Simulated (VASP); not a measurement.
# SrTiO3 (Pm-3m) in VASP: band structure with PBE

Aim: the band structure of SrTiO3 with PBE.

Program: VASP 6.6.1. These are calculated values, not measurements. Logs are shortened: lines on timing, memory, paths and dates and some standing lists are left out, and cuts for length are marked.

## Step 1: The crystal as given

Symmetry: Pm-3m, No. 221, cubic system. The conventional cell has a = 3.900 Å, b = 3.900 Å, c = 3.900 Å, α = 90.00°, β = 90.00°, γ = 90.00°. Sr (site symmetry m-3m) is surrounded by 12 O at 2.76 Å. Ti (site symmetry m-3m) is surrounded by 6 O at 1.95 Å. O (site symmetry 4/mmm) has 2 Ti at 1.95 Å as nearest neighbours.

The cell was built by a generator and needn't be a form met in nature.

## Step 2: Band structure, PBE

POSCAR

```
SrTiO3
1.0
    3.9000000000      0.0000000000      0.0000000000
    0.0000000000      3.9000000000      0.0000000000
    0.0000000000      0.0000000000      3.9000000000
Sr Ti O
1 1 3
Direct
    0.0000000000      0.0000000000      0.0000000000
    0.5000000000      0.5000000000      0.5000000000
    0.5000000000      0.5000000000      0.0000000000
    0.0000000000      0.5000000000      0.5000000000
    0.5000000000      0.0000000000      0.5000000000
```

INCAR.step1

```
ALGO = Normal
EDIFF = 1E-6
ENCUT = 520
GGA = PE
ISIF = 2
ISMEAR = 0
KPAR = 2
LASPH = T
LCHARG = T
LMAXMIX = 4
LREAL = F
LWAVE = F
NELM = 80
PREC = Accurate
SIGMA = 0.02
```

KPOINTS.step1

```
k-points
0
Gamma
  8 8 8
```

INCAR.step2

```
ALGO = Normal
EDIFF = 1E-6
ENCUT = 520
GGA = PE
ICHARG = 11
ISIF = 2
ISMEAR = 0
KPAR = 2
LASPH = T
LCHARG = F
LMAXMIX = 4
LREAL = F
LWAVE = F
NELM = 80
PREC = Accurate
SIGMA = 0.05
```

KPOINTS.step2

```
path GXMGRX,MR
15
line-mode
reciprocal
 0.0000000000  0.0000000000  0.0000000000  G
 0.0000000000  0.5000000000  0.0000000000  X

 0.0000000000  0.5000000000  0.0000000000  X
 0.5000000000  0.5000000000  0.0000000000  M

 0.5000000000  0.5000000000  0.0000000000  M
 0.0000000000  0.0000000000  0.0000000000  G

 0.0000000000  0.0000000000  0.0000000000  G
 0.5000000000  0.5000000000  0.5000000000  R

 0.5000000000  0.5000000000  0.5000000000  R
 0.0000000000  0.5000000000  0.0000000000  X

 0.5000000000  0.5000000000  0.0000000000  M
 0.5000000000  0.5000000000  0.5000000000  R
```

Potentials or basis: VASP PAW PBE potentials, release 64 (Sr_sv, Ti_sv, O).

Started as:

```console
cat potpaw_PBE.64/Sr_sv/POTCAR potpaw_PBE.64/Ti_sv/POTCAR potpaw_PBE.64/O/POTCAR > POTCAR
cp INCAR.step1 INCAR
cp KPOINTS.step1 KPOINTS
mpirun -np 2 vasp_std > vasp.out
cp INCAR.step2 INCAR
cp KPOINTS.step2 KPOINTS
mpirun -np 2 vasp_std > vasp.out
```

OUTCAR:

```text
EDIFF = 1E-6
   ENCUT = 520
   GGA = PE
   ICHARG = 11
   ISIF = 2
   ISMEAR = 0
   LASPH = T
   LREAL = F
   NELM = 80
   PREC = Accurate

 ion  position               nearest neighbor table
   1  0.000  0.000  0.000-   3 2.76   4 2.76   5 2.76   4 2.76   5 2.76   3 2.76   4 2.76   4 2.76
                             3 2.76   5 2.76   5 2.76   3 2.76   2 3.38   2 3.38   2 3.38   2 3.38
   2  0.500  0.500  0.500-   3 1.95   4 1.95   5 1.95   3 1.95   5 1.95   4 1.95   1 3.38   1 3.38
                             1 3.38   1 3.38   1 3.38   1 3.38   1 3.38   1 3.38
   3  0.500  0.500  0.000-   2 1.95   2 1.95   1 2.76   1 2.76   1 2.76   1 2.76
   4  0.000  0.500  0.500-   2 1.95   2 1.95   1 2.76   1 2.76   1 2.76   1 2.76
   5  0.500  0.000  0.500-   2 1.95   2 1.95   1 2.76   1 2.76   1 2.76   1 2.76

  LATTYP: Found a simple cubic cell.
 ALAT       =     3.9000000000

  Lattice vectors:

 A1 = (   3.9000000000,   0.0000000000,   0.0000000000)
 A2 = (   0.0000000000,   3.9000000000,   0.0000000000)
 A3 = (   0.0000000000,   0.0000000000,   3.9000000000)

Analysis of symmetry for initial positions (statically):
=====================================================================
 Subroutine PRICEL returns:
 Original cell was already a primitive cell.

 Routine SETGRP: Setting up the symmetry group for a
 simple cubic supercell.

 Subroutine GETGRP returns: Found 48 space group operations
 (whereof 48 operations were pure point group operations)
 out of a pool of 48 trial point group operations.

The static configuration has the point symmetry O_h .

Analysis of symmetry for dynamics (positions and initial velocities):
=====================================================================
 Subroutine PRICEL returns:
 Original cell was already a primitive cell.

 Routine SETGRP: Setting up the symmetry group for a
 simple cubic supercell.

 Subroutine GETGRP returns: Found 48 space group operations
 (whereof 48 operations were pure point group operations)
 out of a pool of 48 trial point group operations.

The dynamic configuration has the point symmetry O_h .

 Subroutine INISYM returns: Found 48 space group operations
 (whereof 48 operations are pure point group operations),
 and found     1 'primitive' translations

----------------------------------------------------------------------------------------

                                     Primitive cell

  volume of cell :      59.3190

  direct lattice vectors                    reciprocal lattice vectors
     3.900000000  0.000000000  0.000000000     0.256410256  0.000000000  0.000000000
     0.000000000  3.900000000  0.000000000     0.000000000  0.256410256  0.000000000
     0.000000000  0.000000000  3.900000000     0.000000000  0.000000000  0.256410256

  length of vectors
     3.900000000  3.900000000  3.900000000     0.256410256  0.256410256  0.256410256

  position of ions in fractional coordinates (direct lattice)
     0.000000000  0.000000000  0.000000000
     0.500000000  0.500000000  0.500000000
     0.500000000  0.500000000  0.000000000
     0.000000000  0.500000000  0.500000000
     0.500000000  0.000000000  0.500000000

  ion indices of the primitive-cell ions
   primitive index   ion index
                 1           1
                 2           2
                 3           3
                 4           4
                 5           5

----------------------------------------------------------------------------------------

 KPOINTS: path GXMGRX,MR

Interpolating k-points between supplied coordinates.

 Line segments in fractional coordinates (reciprocal lattice):
    0.000000  0.000000  0.000000  ...  0.000000  0.500000  0.000000
    0.000000  0.500000  0.000000  ...  0.500000  0.500000  0.000000
    0.500000  0.500000  0.000000  ...  0.000000  0.000000  0.000000
    0.000000  0.000000  0.000000  ...  0.500000  0.500000  0.500000
    0.500000  0.500000  0.500000  ...  0.000000  0.500000  0.000000
    0.500000  0.500000  0.000000  ...  0.500000  0.500000  0.500000

 Generated    15 points on each line segment, for a total of     90 k-points:

 Following reciprocal coordinates:
            Coordinates               Weight
  0.000000  0.000000  0.000000      0.011111
  0.000000  0.035714  0.000000      0.011111
  0.000000  0.071429  0.000000      0.011111
  0.000000  0.107143  0.000000      0.011111
  0.000000  0.142857  0.000000      0.011111
  0.000000  0.178571  0.000000      0.011111
[... 16 lines left out ...]
  0.250000  0.500000  0.000000      0.011111
  0.285714  0.500000  0.000000      0.011111
 [... further k-points ...]
   k-points           NKPTS =     90   k-points in BZ     NKDIM =     90   number of bands    NBANDS=     24
   number of dos      NEDOS =    301   number of ions     NIONS =      5
   total plane-waves  NPLWV =  27000
   dimension x,y,z NGX =    30 NGY =   30 NGZ =   30
   dimension x,y,z NGXF=    60 NGYF=   60 NGZF=   60
   ions per type =               1   1   3
   NGX,Y,Z   is equivalent  to a cutoff of  12.79, 12.79, 12.79 a.u.
   NGXF,Y,Z  is equivalent  to a cutoff of  25.58, 25.58, 25.58 a.u.
 SYSTEM =  unknown system
   PREC   = accura    normal or accurate (medium, high low for compatibility)
   ISTART =      0    job   : 0-new  1-cont  2-samecut
   ICHARG =     11    charge: 1-file 2-atom 10-const
   ISPIN  =      1    spin polarized calculation?
   LNONCOLLINEAR =      F non collinear calculations
   LSORBIT =      F    spin-orbit coupling
   LASPH  =      T    aspherical Exc in radial PAW
   ENCUT  =  520.0 eV  38.22 Ry    6.18 a.u.   7.25  7.25  7.25*2*pi/ulx,y,z
   NELM   =     80;   NELMIN=  2; NELMDL=  0     # of ELM steps
   EDIFF  = 0.1E-05   stopping-criterion for ELM
   LREAL  =      F    real-space projection
   EDIFFG = 0.1E-04   stopping-criterion for IOM
   NSW    =      0    number of steps for IOM
   IBRION =     -1    ionic relax: 0-MD 1-quasi-New 2-CG
   NFREE  =      0    steps in history (QN), initial steepest desc. (CG)
   ISIF   =      2    stress and relaxation
   ISYM   =      2    0-nonsym 1-usesym 2-fastsym
   POTIM  = 0.5000    time-step for ionic-motion
   TEBEG  =    0.0;   TEEND  =   0.0 temperature during run
   PSTRESS=    0.0 pullay stress
   NELECT =      40.0000    total number of electrons
   NUPDOWN=      -1.0000    fix difference up-down
   EMIN   =  10.00;   EMAX   =-10.00  energy-range for DOS
   EFERMI =   0.00;   METHOD = LEGACY
   ISMEAR =     0;   SIGMA  =   0.05  broadening in eV -4-tet -1-fermi 0-gaus
   EFERMI_NEDOS =   21; number of points for ismear=-14 and -15
   IALGO  =     38    algorithm
   IMIX   =      4    mixing-type and parameters
     AMIX     =   0.40;   BMIX     =  1.00
     AMIX_MAG =   1.60;   BMIX_MAG =  1.00
  volume/ion in A,a.u.               =      11.86        80.06
  Fermi-wavevector in a.u.,A,eV,Ry     =   1.435589  2.712870 28.040474  2.060917
  Thomas-Fermi vector in A             =   2.554871
   LORBIT       =      0    0 simple, 1 ext, 2 COOP (PROOUT), +10 PAW based schemes
   GGA     = PE    functional components
   LHFCALC =     F    Hartree Fock is set to
   AEXX    =    0.0000 exact exchange contribution
   IVDW    =     0    specifies the selected vdW correction
   LEPSILON=     F    determine dielectric tensor
   LRPA    =     F    only Hartree local field effects (RPA)
 non-spin polarized calculation
 Gauss-broadening in eV      SIGMA  =   0.05
  energy-cutoff  :      520.00
  volume of cell :       59.32
 maximum number of plane-waves:      1628
 NGX is ok and might be reduce to    30

 number of electron      40.0000008 magnetization

 Free energy of the ion-electron system (eV)
  ---------------------------------------------------
  ext. energy  EPLUGINS =         0.00000000
  ---------------------------------------------------
  free energy    TOTEN  =       -38.75079741 eV

  energy without entropy =      -38.75079741  energy(sigma->0) =      -38.75079741

 E-fermi :   4.5861     XC(G=0): -11.2912

 val. band max:        4.1968621385   @ k =   0.5000   0.5000   0.5000
 cond. band min:       6.0600704327   @ k =   0.0000   0.0000   0.0000
 fundamental gap:      1.8632082942
 Fermi energy:         4.5861231201

 k-point     1 :       0.0000    0.0000    0.0000
  band No.  band energies     occupation
      1     -52.2516      2.00000
      2     -28.5810      2.00000
      3     -28.5005      2.00000
      4     -28.5005      2.00000
      5     -28.5005      2.00000
      6     -13.2457      2.00000
[... 16 lines left out ...]
     23       6.0601      0.00000
     24       8.5296      0.00000

 k-point     2 :       0.0000    0.0357    0.0000
  band No.  band energies     occupation
      1     -52.2516      2.00000
      2     -28.5827      2.00000
      3     -28.5004      2.00000
      4     -28.5004      2.00000
      5     -28.4993      2.00000
      6     -13.2457      2.00000
[... 16 lines left out ...]
     23       6.0926      0.00000
     24       8.5310      0.00000

 k-point     3 :       0.0000    0.0714    0.0000
  band No.  band energies     occupation
      1     -52.2516      2.00000
      2     -28.5877      2.00000
      3     -28.5003      2.00000
      4     -28.5003      2.00000
      5     -28.4961      2.00000
      6     -13.2462      2.00000
[... 16 lines left out ...]
     23       6.1857      0.00000
     24       8.5312      0.00000

 k-point     4 :       0.0000    0.1071    0.0000
  band No.  band energies     occupation
      1     -52.2515      2.00000
      2     -28.5952      2.00000
      3     -28.5001      2.00000
      4     -28.5001      2.00000
      5     -28.4915      2.00000
      6     -13.2490      2.00000
[... 16 lines left out ...]
     23       6.3280      0.00000
     24       8.5327      0.00000

 k-point     5 :       0.0000    0.1429    0.0000
  band No.  band energies     occupation
      1     -52.2513      2.00000
      2     -28.6044      2.00000
      3     -28.4999      2.00000
      4     -28.4999      2.00000
      5     -28.4862      2.00000
      6     -13.2563      2.00000
[... 16 lines left out ...]
     23       6.5057      0.00000
     24       8.5346      0.00000

 k-point     6 :       0.0000    0.1786    0.0000
  band No.  band energies     occupation
      1     -52.2512      2.00000
      2     -28.6147      2.00000
      3     -28.4996      2.00000
      4     -28.4996      2.00000
      5     -28.4805      2.00000
      6     -13.2700      2.00000
[... 16 lines left out ...]
     23       6.7054      0.00000
     24       8.5364      0.00000
[... 379 lines left out ...]
 k-point    21 :       0.1786    0.5000    0.0000
  band No.  band energies     occupation
      1     -52.2496      2.00000
      2     -28.6599      2.00000
      3     -28.5184      2.00000
      4     -28.4967      2.00000
      5     -28.4635      2.00000
      6     -13.2990      2.00000
[... 16 lines left out ...]
     23       8.0397      0.00000
     24       9.0736      0.00000

 k-point    22 :       0.2143    0.5000    0.0000
  band No.  band energies     occupation
      1     -52.2495      2.00000
      2     -28.6515      2.00000
      3     -28.5262      2.00000
      4     -28.4964      2.00000
      5     -28.4697      2.00000
      6     -13.2283      2.00000
[... 16 lines left out ...]
     23       8.0729      0.00000
     24       9.1935      0.00000

 k-point    23 :       0.2500    0.5000    0.0000
  band No.  band energies     occupation
      1     -52.2493      2.00000
      2     -28.6419      2.00000
      3     -28.5344      2.00000
      4     -28.4961      2.00000
      5     -28.4769      2.00000
      6     -13.1490      2.00000
[... 16 lines left out ...]
     23       8.1184      0.00000
     24       9.2904      0.00000

 k-point    24 :       0.2857    0.5000    0.0000
  band No.  band energies     occupation
      1     -52.2491      2.00000
      2     -28.6314      2.00000
      3     -28.5425      2.00000
      4     -28.4958      2.00000
      5     -28.4851      2.00000
      6     -13.0631      2.00000
[... 16 lines left out ...]
     23       8.1747      0.00000
     24       9.3649      0.00000

 [... further k-points ...]

------------------------ aborting loop because EDIFF is reached ----------------------------------------

  FORCE on cell =-STRESS in cart. coord.  units (eV):
  Direction    XX          YY          ZZ          XY          YZ          ZX
  --------------------------------------------------------------------------------------
  -------------------------------------------------------------------------------------
  Total        7.0839045      7.0839045      7.0839045     -0.0000000     -0.0000000     -0.0000000
  in kB      191.3328132    191.3328132    191.3328132     -0.0000000     -0.0000000     -0.0000000
  external PRESSURE =     191.3328132 kB  Pullay stress =       0.0000000 kB

 VOLUME and BASIS-vectors are now :
 -----------------------------------------------------------------------------
  energy-cutoff  :      520.00
  volume of cell :       59.32
      direct lattice vectors                 reciprocal lattice vectors
     3.900000000  0.000000000  0.000000000     0.256410256  0.000000000  0.000000000
     0.000000000  3.900000000  0.000000000     0.000000000  0.256410256  0.000000000
     0.000000000  0.000000000  3.900000000     0.000000000  0.000000000  0.256410256

 POSITION                                       TOTAL-FORCE (eV/Angst)
 -----------------------------------------------------------------------------------
      0.00000      0.00000      0.00000         0.000000      0.000000      0.000000
      1.95000      1.95000      1.95000         0.000000      0.000000      0.000000
      1.95000      1.95000      0.00000         0.000000      0.000000      0.000000
      0.00000      1.95000      1.95000         0.000000      0.000000      0.000000
      1.95000      0.00000      1.95000         0.000000      0.000000      0.000000
 -----------------------------------------------------------------------------------
    total drift:                                0.000000      0.000000     -0.000000

  FREE ENERGIE OF THE ION-ELECTRON SYSTEM (eV)
  ---------------------------------------------------
  free  energy   TOTEN  =       -38.7507974117 eV

  energy  without entropy=      -38.7507974117  energy(sigma->0) =      -38.75079741
```

Wall time 72 s (2 MPI ranks of Intel Xeon Platinum 8375C at 2.90GHz (Ice Lake), shared host); peak memory 0.24 GiB.

Results:

| Property | Result |
| --- | --- |
| Band gap on the k mesh | 1.86 eV, indirect (least direct gap 2.22 eV) |
| Band gap along the path | 1.86 eV, indirect (least direct gap 2.22 eV) |

Levels at the corners of the path, in eV from the valence-band top:
```csv
point,band 17,band 18,band 19,band 20,band 21,band 22,band 23,band 24
Γ,-1.18,-0.35,-0.35,-0.35,1.86,1.86,1.86,4.33
X,-2.36,-2.00,-0.73,-0.73,2.04,3.80,3.80,4.35
X,-2.36,-2.00,-0.73,-0.73,2.04,3.80,3.80,4.35
M,-1.72,-1.57,-1.57,-0.09,3.81,3.81,4.26,5.32
M,-1.72,-1.57,-1.57,-0.09,3.81,3.81,4.26,5.32
Γ,-1.18,-0.35,-0.35,-0.35,1.86,1.86,1.86,4.33
Γ,-1.18,-0.35,-0.35,-0.35,1.86,1.86,1.86,4.33
R,-3.75,0.00,0.00,0.00,4.49,4.49,4.49,6.96
R,-3.75,0.00,0.00,0.00,4.49,4.49,4.49,6.96
X,-2.36,-2.00,-0.73,-0.73,2.04,3.80,3.80,4.35
M,-1.72,-1.57,-1.57,-0.09,3.81,3.81,4.26,5.32
R,-3.75,0.00,0.00,0.00,4.49,4.49,4.49,6.96
```

Caveat: the log is that of the step along the path at fixed density, whose energy, stress, charges and moments have no meaning.
